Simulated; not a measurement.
# SnCl2: the band gap up the ladder of functionals

The task here is to estimate one member of a computed series from the others.

Code: an electronic-structure code. PAW datasets, plane waves. (Calculated; spin-unpolarised; the phase may be known or hypothetical.)

## The cell

The cell was relaxed beforehand with r2SCAN.

In-plane lattice: a = 4.257 Å, b = 4.257 Å, γ = 120.0°; thickness between the outer nuclei 2.97 Å. Near Sn stand 6 Cl at 2.87 Å; near Cl stand 3 Sn at 2.87 Å.

Structure file:

```cif
data_structure
_symmetry_space_group_name_H-M 'P 1'
_symmetry_Int_Tables_number 1
_cell_length_a 4.2568
_cell_length_b 4.2568
_cell_length_c 29.4849
_cell_angle_alpha 90.000
_cell_angle_beta 90.000
_cell_angle_gamma 120.000
_cell_volume 462.70
loop_
_atom_site_label
_atom_site_type_symbol
_atom_site_fract_x
_atom_site_fract_y
_atom_site_fract_z
_atom_site_occupancy
Sn1 Sn 0.00000 0.00000 0.30524 1
Cl1 Cl 0.33333 0.66667 0.35558 1
Cl2 Cl 0.66667 0.33333 0.25490 1
```
The sheet repeats along a and b alone.

Set-up of the first run:

The input, input.yaml:

```yaml
crystal:
  lattice:
    - [4.2567980701, 0.0, 0.0]
    - [-2.1283990351, 3.6864952675, 0.0]
    - [0.0, 0.0, 29.4849271192]
  atoms:
    - { symbol: Sn, position: [0.0, 0.0, 0.305240707] }
    - { symbol: Cl, position: [0.3333333333, 0.6666666667, 0.355581421] }
    - { symbol: Cl, position: [0.6666666667, 0.3333333333, 0.254899993] }
  periodic: [true, true, false]
kpoints:
  mp_grid: { grid: [12, 12, 1] }
  band_path:
    path:
      - [0, 0, 0]
      - [0.5, 0, 0]
      - [0.3333333333333, 0.3333333333333, 0]
      - [0, 0, 0]
    npoints: 10
hamiltonian:
  xc: pbe
scf:
  occupations: { method: fermi_dirac, width: 0.02 }
  n_extra_bands: 4
output:
  forces: true
  stress: true
  eigenvalues: true
```

Command:

```sh
> dft run input.yaml --threads 2 --pin off --max-ram 20275MiB --backend cpu --events-out ev --progress --plain --runs-dir out
```

Among the steps run: Band structure with PBE; r2SCAN; HSE06 at the same geometry; PBE+SOC; Single point with PBE0; LDA at the same geometry; Single point with HSE06+SOC; Hartree-Fock; Single point with r2SCANh.

One of the session's tables, all rows but one given; the rest of the session is left out.

| level | gap (eV) |
| --- | --- |
| PBE | 2.35 |
| r2SCAN | 2.64 |
| HSE06 | 3.18 |
| PBE+SOC | 2.30 |
| PBE0 | 3.89 |
| LDA | 2.17 |
| HSE06+SOC | 3.13 |
| Hartree-Fock | ? |
| r2SCANh | 3.20 |

**Question.** Estimate the row for Hartree-Fock.

**Answer.** gap (eV): 8.76. In the column «gap (eV)» it is the highest.

Meshes: PBE 12×12×1, r2SCAN 12×12×1, HSE06 6×6×1, PBE+SOC 12×12×1, PBE0 6×6×1, LDA 12×12×1, HSE06+SOC 6×6×1, Hartree-Fock 6×6×1, r2SCANh 6×6×1

PBE reaches 74 % of the HSE06 value, and r2SCAN 83 %. PBE0 lies 0.71 eV above HSE06, which differs from it by screening the long-range exchange.

To keep in mind: Warnings in the runs' records: stress exchange threshold loose, stress scf threshold loose.

Run times: 9 timed runs behind this (inputs of 3 atoms) needed 4.7 to 64 s of wall time each (median 26 s), on 2 threads of AMD EPYC 7R13 (Zen 3), plus one NVIDIA H100 GPU for 6 of the runs. Of these: LDA single point, 4.7 s on 2 threads; PBE band structure, 6.5 s on 2 threads; r2SCAN single point, 12 s on 2 threads; PBE0 single point, 26 s on one NVIDIA H100 GPU, with 2 threads; HSE06 single point, 48 s on one NVIDIA H100 GPU, with 2 threads; r2SCANh single point, 58 s on one NVIDIA H100 GPU, with 2 threads. The times give a sense of scale, and aren't a controlled comparison. The hosts were shared, so the times are rough. The program was a development build.
